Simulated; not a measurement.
Input

```yaml
crystal:
  lattice:
    - [0.0, 3.1469211736, 3.1469211736]
    - [3.1469211736, 0.0, 3.1469211736]
    - [3.1469211736, 3.1469211736, 0.0]
  atoms:
    - { symbol: La, position: [0.125, 0.125, 0.125] }
    - { symbol: La, position: [0.875, 0.875, 0.875] }
hamiltonian:
  xc: pbesol
  pseudopotentials:
    kind: paw
    paw:
      La: "pseudopotentials/La.paw"
basis:
  ecutwfc: 420
  fft_grid_basis: typed
kpoints:
  mp_grid: { grid: [9, 9, 9], shift: [0, 0, 0] }
magnetization:
  spin_polarized: false
scf:
  occupations: { method: fermi_dirac, width: 0.1 }
  lower_state_search: "off"
output:
  stress: true
  write_density: true
  write_potential: true
  elf: true
  volumetric_format: npy
```

Output

```
Warning: the record states the generating functional pbe (its physics header spells it `PBE`), which answers neither for hamiltonian.xc's functional nor for the pbesol family's — results may be inconsistent (PPs are generated against a specific XC)
Engine: dft, aarch64-unknown-linux-gnu
Pseudopotentials: kind: paw
Pseudopotential: La, paw, valence charge 11, recommended cutoff 420 eV (normal) 
Functional definition: PBEsol
  exchange = pbesol_x
  correlation = pbesol_c
Crystal: 2 atoms, lattice volume = 62.329 Å³
Basis set: ecut = 420 eV, 1243 PW (Γ)
Bands: 15, of which v1, the nominal top of the filled ones, is band 11 counted from 1 (10 counted from 0)
Symmetry: 48 space group operations
Space group: Fd-3m (ITA 227), of the structure as read, at distance tolerance 4.0e-5 Å
k-points: 35 of 729
Non-local potential: La, projectors of the file, l = 0: 3, l = 1: 2, l = 2: 2, l = 3: 3
PAW form: soft (Blöchl's): semilocal exchange-correlation on the pseudo side does not see the compensation charge
PAW frozen core: La, regenerated for the run's functional, and the local potential with it (the file was generated under x = pbe(κ = 0.804, μ = 0.2195149727645171), c = pbe(β = 0.06672455060314922))
PAW one-centre angular grid: La, 590 points (default); XC on 64 Gauss nodes
Initial density: superposition of atomic densities (neutral atoms: chi_scale 0, normalization atom), corrected by the library's trained network
Initial wavefunctions: pseudopotential atomic-orbital guess
Functional: x = pbesol(κ = 0.804, μ = 0.12345679012345678), c = pbesol(β = 0.046)
SCF iter   1: F=—  HF=-12320.522687 eV  |F-HF|=—  |Δ(HF+E_count)|=         —  Δρ=1.22e-2  dr2=1.51e-1  ethr=1.77e-3  ⟨swp⟩=4.9  Hψ=2717  notcnv=0
SCF iter   2: F=—  HF=-12320.488428 eV  |F-HF|=—  |Δ(HF+E_count)|=   3.43e-2  Δρ=6.33e-3  dr2=4.52e-2  ethr=6.84e-4  ⟨swp⟩=3.3  Hψ=1131  notcnv=0
SCF iter   3: F=—  HF=-12320.476476 eV  |F-HF|=—  |Δ(HF+E_count)|=   1.20e-2  Δρ=1.68e-3  dr2=2.70e-3  ethr=2.05e-4  ⟨swp⟩=4.0  Hψ=1121  notcnv=0
SCF iter   4: F=—  HF=-12320.476070 eV  |F-HF|=—  |Δ(HF+E_count)|=   4.06e-4  Δρ=3.56e-4  dr2=1.41e-4  ethr=1.23e-5  ⟨swp⟩=2.3  Hψ=822  notcnv=0
SCF iter   5: F=—  HF=-12320.476059 eV  |F-HF|=—  |Δ(HF+E_count)|=   1.10e-5  Δρ=1.01e-4  dr2=6.17e-6  ethr=6.43e-7  ⟨swp⟩=2.2  Hψ=947  notcnv=0
SCF iter   6: F=—  HF=-12320.476058 eV  |F-HF|=—  |Δ(HF+E_count)|=   5.06e-7  Δρ=1.51e-5  dr2=1.19e-7  ethr=2.80e-8  ⟨swp⟩=2.7  Hψ=958  notcnv=0
SCF iter   7: F=-12320.476059 eV  HF=-12320.476059 eV  |F-HF|=1.74e-9  |Δ(HF+E_count)|=   5.15e-8  Δρ=3.06e-6  dr2=5.82e-9  ethr=4.55e-10  ⟨swp⟩=10.3  Hψ=4202  notcnv=0
SCF 1 converged in 7 iterations: F = -12320.476059 eV  dr2 = 5.82e-9
SCF converged after 7 iterations
Free energy (F): -12320.476059 eV
Harris-Foulkes:  -12320.476059 eV  (|F-HF|=1.74e-9)
Internal energy: -12320.428251 eV  (E = F + TS)
E sigma→0 (E₀):  -12320.452155 eV
Entropy (-TS):   -0.047807 eV (-23.904 meV/atom)
Fermi energy:    12.714140 eV
--- Per-component energies (eV) ---
  E_band       = -53.392970
  E_kinetic    = 405.811338
  E_local      = -756.277134  (includes V_loc(G=0)·N_el)
  E_nonlocal   = 196.291784
  E_hartree    = 267.123895
  E_xc         = -282.873190
  E_vxc        = -303.021996  (∫ρ·V_xc dr)
  E_paw        = -10659.588652  (= ΣΔE_a)
  E_vpaw       = -130.443067  (= ΣTr[D̂ρ^β])
  E_aug_tail   = -0.000000  (compensation charges beyond the density's cutoff)
  E_ewald      = -1491.255312
  E_core_change = 0.339019  (= ΣΔE_core)
  E_smearing   = -0.047807  (= −TS)
  E_closure    = 0.000000  (closes the sum)
  Σ components = -12320.476059   (vs F -12320.476059, Δ=0.00e0)
--- Stress (GPa, compression-positive) ---
        9.730064      -0.000000      -0.000000
       -0.000000       9.730064      -0.000000
       -0.000000      -0.000000       9.730064
  P = ⅓ Tr σ = 9.7301 GPa (97.301 kbar)
--- Band table (eV; the first three rows and the last of 35) ---
  k-point 0: bands = ["-21.0041", "-18.2373", "-5.1758", "-5.1758", "-5.1758", "-2.3238", "-2.3238", "-2.3238", "10.4149", "11.8286", "11.8286", "13.7619", "13.7619", "13.7619", "14.6109"]
  k-point 1: bands = ["-20.9531", "-18.3163", "-5.2299", "-5.2299", "-5.1711", "-2.2641", "-2.2419", "-2.2419", "10.6550", "11.6923", "11.6923", "13.7079", "14.0463", "14.0463", "14.5436"]
  k-point 2: bands = ["-20.8097", "-18.5294", "-5.3558", "-5.3558", "-5.1723", "-2.0874", "-2.0457", "-2.0457", "11.1968", "11.5356", "11.5356", "13.6977", "14.0654", "14.2386", "14.2386"]
  k-point 34: bands = ["-19.9489", "-19.5902", "-6.0525", "-5.9414", "-3.7506", "-3.1576", "-1.1176", "-1.0000", "10.4820", "10.6364", "12.5274", "13.0705", "13.8302", "14.2911", "14.3094"]
```

The PBEsol equation of state behind this (2 atoms in its input) took 1.8 s of wall time on 2 threads of Arm Neoverse V1. The host was shared, and the program was a development build.
